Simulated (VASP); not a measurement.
Here is a VASP 6.6.1 calculation.

Contents of INCAR:

```
PREC     = Accurate       # precision mode
ENCUT    = 520            # plane-wave cutoff, eV
EDIFF    = 1E-6           # SCF threshold, eV
ISMEAR   = 0              # smearing method
SIGMA    = 0.04           # smearing width, eV
LREAL    = False          # projectors in reciprocal space
LASPH    = True           # aspherical terms in the spheres
NELM     = 100            # most SCF steps
ALGO     = Fast           # electronic algorithm
ISIF     = 2              # what is computed and relaxed
LWAVE    = False          # write WAVECAR
LCHARG   = True           # write CHGCAR
LDIPOL   = True         
IDIPOL   = 3            
DIPOL    = 0.5 0.5 0.422
GGA      = PE             # functional
IVDW     = 13             # dispersion correction
LELF     = True           # ELF
LVHAR    = True         
LVACPOTAV= True         
NBANDS   = 43             # bands
```

Contents of KPOINTS:

```
Automatic mesh
0
Gamma
  6 6 1
```

POSCAR

```
HfS2
1.0
    0.0000000000      6.2572776122      0.0000000000
   -5.4189613707     -3.1286388061      0.0000000000
    0.0000000000      0.0000000000     21.0800000000
S Hf
6 3
Direct
    0.6666666667      0.6666666667      0.3527400818
    0.3333311579      0.9999959756      0.3528503340
    1.0000004626      0.3333359609      0.3523716457
    0.3327220570      0.3335567635      0.4909010861
    0.9997720473      0.6658306229      0.4909028951
    0.6675047809      1.0006118550      0.4909012337
    0.3327989900      0.6660547306      0.4216517318
   -0.0000744376      0.0005343995      0.4216509827
    0.6672741702      0.3334091275      0.4216513082
```

Potentials or basis: VASP PAW PBE potentials, release 64 (S, Hf_pv).

Command:

```sh
$ cat potpaw_PBE.64/S/POTCAR potpaw_PBE.64/Hf_pv/POTCAR > POTCAR
$ mpirun -np 1 vasp_std > vasp.out
```

**Question.** Predict the largest force.

**Answer.** 0.104 eV/Å.

**Question.** Predict the ionisation potential of the upper face.

**Answer.** 6.34 eV.

**Question.** Estimate the band gap on the k mesh.

**Answer.** 1.21 eV.

Forces on the atoms (eV/Å):
```
S    0.000  0.000  0.044
S    0.000  0.000  0.030
S    0.000  0.000  0.073
S    0.010  0.039 -0.096
S   -0.038 -0.011 -0.096
S    0.029 -0.028 -0.096
Hf  -0.040  0.018  0.047
Hf   0.036  0.026  0.047
Hf   0.004 -0.044  0.047
```

Caveat: spin-orbit coupling is left out, which moves the levels of the heavy elements.

The PBE+D4 single point behind this (9 atoms in its input) took 6.9 min of wall time on one MPI rank of Intel Xeon Platinum 8488C (Sapphire Rapids). The host was shared with other jobs, which can slow a run.
